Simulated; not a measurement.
# Band gap by rung: zincblende alloy of GaAs and AlAs (10 of 32 Ga sites exchanged), 64 atoms

Calculated with an electronic-structure code (PAW, plane waves). The quasirandom cell (share of AlAs: 0.312) was relaxed with PBEsol at the single k point (¼, ¼, ¼) without its symmetry partners (volume and atoms (shape held); 8.3 s on NVIDIA GB300): a = 11.329 Å, b = 11.329 Å, c = 11.329 Å, α = 90.00°, β = 90.00°, γ = 90.00°. Gaps are single points on those atoms at Γ of the supercell, for fixed nuclei.

Measured:

- Al0.3Ga0.7As: 1.81 eV, temperature not stated; band gap from PL peak at 685.6 nm (Characterization of AlGaAs/GeSn heterojunction band alignment via X-ray photoelectron spectroscopy, 2024)

Estimate the gaps by PBE, r²SCAN, HSE06, HSE06 with spin–orbit coupling, their order, and how far each misses.

By rung:

```csv
level of theory,gap (eV),less 1.81 eV measured,"wall time, shared host"
PBE,0.87,-0.94,3.4 s on NVIDIA GB300
r²SCAN,1.36,-0.45,5.8 s on NVIDIA GB300
HSE06,1.79,-0.02,32 s on NVIDIA GB300
HSE06 with spin–orbit coupling,1.68,-0.13,5.1 min on NVIDIA GB300
```

HSE06: nearest, off by 0.02 eV. HSE06 lacks spin–orbit coupling, which lowers this gap, so it gains from a cancellation.

Only the rung that names it holds spin–orbit coupling. Temperature, zero-point motion and excitons are missing from all rungs, the cell holds one arrangement of the atoms, and its composition can differ a little from the sample's, whose structure and strain the source doesn't always state; a miss isn't the functional's alone.
